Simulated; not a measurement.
Theory: DFT PBE, scalar-relativistic, plane waves, PAW. All cells share a 420 eV cutoff and Γ-centred k meshes spaced at most about 0.3 Å⁻¹ (2π included). No spin polarisation.

These are static total energies at zero pressure.

Two forms of InGaN2 were relaxed alike.

A.

```
CELL_PARAMETERS angstrom
3.39611 0.00000 0.00000
-1.69805 2.94112 0.00000
0.00000 0.00000 5.56023
ATOMIC_POSITIONS crystal
In 0.00000 0.00000 0.99777
Ga 0.66667 0.33333 0.49553
N 0.66667 0.33333 0.14553
N 0.00000 0.00000 0.60277
```

B.

```
CELL_PARAMETERS angstrom
1.69599 0.97918 5.57652
-1.69599 0.97918 5.57652
0.00000 -1.95836 5.57652
ATOMIC_POSITIONS crystal
In 0.04483 0.04483 0.04483
Ga 0.54428 0.54428 0.54428
N 0.42816 0.42816 0.42816
N 0.91378 0.91378 0.91378
```

**Question.** Which would you expect to be lower, and how large is the difference?

**Answer.** A is lower, by 6 meV/atom. A has In and Ga ordered on wurtzite sites, space group P3m1 (No. 156), 13.9 Å³/atom and a gap of 0.22 eV on its mesh; B has In and Ga ordered on zinc blende sites, space group R3m (No. 160), 13.9 Å³/atom and a gap of 0.11 eV. In A, around In lie 4 N at 2.13–2.20 Å; Ga is surrounded by 4 N at 1.95–2.05 Å; N on its first site is surrounded by 1 Ga at 1.95 Å and 3 In at 2.13 Å; 1 more site not described. In B, In is surrounded by 4 N at 2.13–2.19 Å; Ga has 4 N at 1.94–2.05 Å; N on its first site has 1 Ga at 1.94 Å and 3 In at 2.13 Å; 1 more site not described. Origin: A, reached from a Materials Project cell; B, invented. Shaken at random and relaxed again, A came back. Shaken at random and relaxed again, B came back. The lowest form computed isn't among them: it has the chalcopyrite type, space group I-42d (No. 122), 13.7 Å³/atom and lies 45 meV/atom below the best shown.

Kohn–Sham gaps at this level usually fall short of measured ones. Some candidate types were left out of the draw beforehand, so a known form may be missing.
